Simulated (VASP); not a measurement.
A run of VASP 6.6.1:

File INCAR:

```
PREC = Accurate ; ENCUT = 520
EDIFF = 1E-6 ; ISMEAR = 0
SIGMA = 0.02 ; LREAL = F
LASPH = T ; NELM = 100
ALGO = Normal ; ISIF = 2
LWAVE = F ; LCHARG = F
LDIPOL = T ; IDIPOL = 3
DIPOL = 0.5 0.5 0.501 ; GGA = PE
IVDW = 12 ; NBANDS = 18
```

Contents of KPOINTS:

```
regular mesh
0
Gamma
  9 9 1
```

POSCAR

```
GaPH2
1.0
    3.8778670954      0.0000000000      0.0000000000
   -1.9389335477      3.3583314171      0.0000000000
    0.0000000000      0.0000000000     32.0000000000
Ga P H
1 1 2
Direct
    0.3333333333      0.6666666667      0.5123450979
    0.6666666667      0.3333333333      0.4878894289
    0.3333333333      0.6666666667      0.5609928565
    0.6666666667      0.3333333333      0.4434601167
```

Potentials or basis: VASP PAW PBE potentials, release 64 (Ga_d, P, H).

Command:

```console
$ cat potpaw_PBE.64/Ga_d/POTCAR potpaw_PBE.64/P/POTCAR potpaw_PBE.64/H/POTCAR > POTCAR
$ mpirun -np 1 vasp_std > vasp.out
```

Hardware: 1 thread of Intel(R) Xeon(R) 6975P-C (Granite Rapids), on a shared host.

**Question.** How long does it take, and how much memory?

**Answer.** It took 2.2 min on 1 thread of Intel(R) Xeon(R) 6975P-C (Granite Rapids), on a shared host, peak memory 0.51 GiB. Counts: scf iterations 24, k points 12.
